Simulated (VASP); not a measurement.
Set up this calculation in VASP 6.6.1, as the native input.

| Property | Result |
| --- | --- |
| Task | relaxation of the atoms |
| Functional | PBEsol |
| Potentials or basis | VASP PAW PBE potentials, release 64 (Ti_sv, Al) |
| Cutoff | 520 eV |
| k mesh | 15 × 15 × 1 |
| Occupations | methfessel-paxton, width 0.1 eV |
| Spin | no spin polarisation |
| Dipole correction | yes |
| Atoms held fixed (from 0) | [0] |
| Further INCAR settings | ALGO = Fast; EDIFF = 1e-07; IBRION = 2; EDIFFG = -0.02; NSW = 90 |

The structure of TiAl (an interface model) lies in POSCAR:

```
TiAl
1.0
    2.8980720095      0.0000000000      0.0000000000
   -1.4490360048      2.5098039822      0.0000000000
    0.0000000000      0.0000000000     28.4342552129
Ti Al
4 4
Selective dynamics
Direct
    0.3333333333      0.6666666667      0.2110130881  F F F
    0.6666666667      0.3333333333      0.2858267223  T T T
    0.3333333333      0.6666666667      0.3686035947  T T T
    0.6666666667      0.3333333333      0.4457443004  T T T
    0.6666666667      0.3333333333      0.5426800289  T T T
    0.3333333333      0.6666666667      0.6252122801  T T T
    0.0000000000      1.0000000000      0.7084240165  T T T
    0.6666666667      0.3333333333      0.7917215192  T T T
```

The cell was built by a generator and needn't be a form met in nature.

One way to write it, as run:

INCAR

```
SYSTEM = TiAl
ALGO = Fast
DIPOL = 0.5 0.5 0.497
EDIFF = 1E-7
EDIFFG = -0.02
ENCUT = 520
GGA = PS
IBRION = 2
IDIPOL = 3
ISIF = 2
ISMEAR = 1
LASPH = .True.
LCHARG = .False.
LDIPOL = .True.
LREAL = .False.
LWAVE = .False.
NELM = 100
NSW = 90
PREC = Accurate
SIGMA = 0.1
```

KPOINTS

```
k-points
0
Gamma
  15 15 1
  0 0 0
```

Potentials or basis: VASP PAW PBE potentials, release 64 (Ti_sv, Al).

Launch:

```console
$ cat potpaw_PBE.64/Ti_sv/POTCAR potpaw_PBE.64/Al/POTCAR > POTCAR
$ mpirun -np 1 vasp_std > vasp.out
```

It gave:

```json
{
  "Energy gained by relaxing": "1.2 meV/atom",
  "Ionic steps": "10",
  "Band gap on the k mesh": "none (metal or under the smearing width)"
}
```

Run time: 81 min on 1 thread of Intel(R) Xeon(R) Platinum 8488C (Sapphire Rapids) (shared host), peak memory 0.49 GiB.
